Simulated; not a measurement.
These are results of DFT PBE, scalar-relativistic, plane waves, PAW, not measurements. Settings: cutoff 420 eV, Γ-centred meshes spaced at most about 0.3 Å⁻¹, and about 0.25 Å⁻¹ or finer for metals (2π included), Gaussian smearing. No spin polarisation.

Temperature and zero-point effects are left out.

Compare these two cells of Sc3Cu2, each relaxed at this level.

A.

Space group R-3m:H (No. 166). a = 3.339 Å, b = 3.339 Å, c = 31.571 Å, α = 90.00°, β = 90.00°, γ = 120.00°
| atom | site | symmetry | x | y | z |
| --- | --- | --- | --- | --- | --- |
| Sc | 6c | 3m | 0.3333 | 0.6667 | 0.8770 |
| Sc | 3a | -3m | 0.0000 | 0.0000 | 0.0000 |
| Cu | 6c | 3m | 0.6667 | 0.3333 | 0.9384 |

B.

Space group Pm-3m (No. 221). a = 4.907 Å, b = 4.907 Å, c = 4.907 Å, α = 90.00°, β = 90.00°, γ = 90.00°
```
atom  site  symmetry       x       y       z
  Sc    3c    4/mm.m  0.0000  0.5000  0.5000
  Cu    1a      m-3m  0.0000  0.0000  0.0000
  Cu    1b      m-3m  0.5000  0.5000  0.5000
```

Problem. Which is lower in energy, and by how much?

Solution. A is lower, by 0.33 eV/atom. A has space group R-3m (No. 166), 20.3 Å³/atom and no gap on its mesh; B has space group Pm-3m (No. 221), 23.6 Å³/atom and no gap. Counting all near atoms (those within 1.25 times the shortest distance at each site; a plus sign parts nearer from farther groups; a slash parts the counts of unlike sites), A has Sc 3+9/6+6, Cu 6+6 and B has Sc 2, Cu 6/12+8. The denser one is the lower, and pressure would at first widen the difference. Even the lower one lies +0.05 eV/atom against the reference forms of the elements (uncorrected), so neither is stable at this level. In A, Sc on a site of symmetry 3m is surrounded by 3 Cu at 2.73 Å and 9 Sc at 3.34–3.36 Å; Sc on a site of symmetry -3m is surrounded by 6 Cu at 2.74 Å and 6 Sc at 3.34 Å; Cu has 6 Sc at 2.73–2.74 Å and 6 Cu at 3.34 Å. In B, around Sc lie 2 Cu at 2.45 Å, 4 Cu at 3.47 Å and 8 Sc at 3.47 Å; Cu on its first site is surrounded by 12 Sc at 3.47 Å; Cu on its second site is surrounded by 6 Sc at 2.45 Å. Both come from invented guesses. The lowest form computed isn't among them: it has space group P-3m1 (No. 164), 19.9 Å³/atom and lies 153 meV/atom below the best shown.

Cells relaxed within their symmetry can be saddle points. Some candidate types were left out of the draw beforehand, so a known form may be missing.
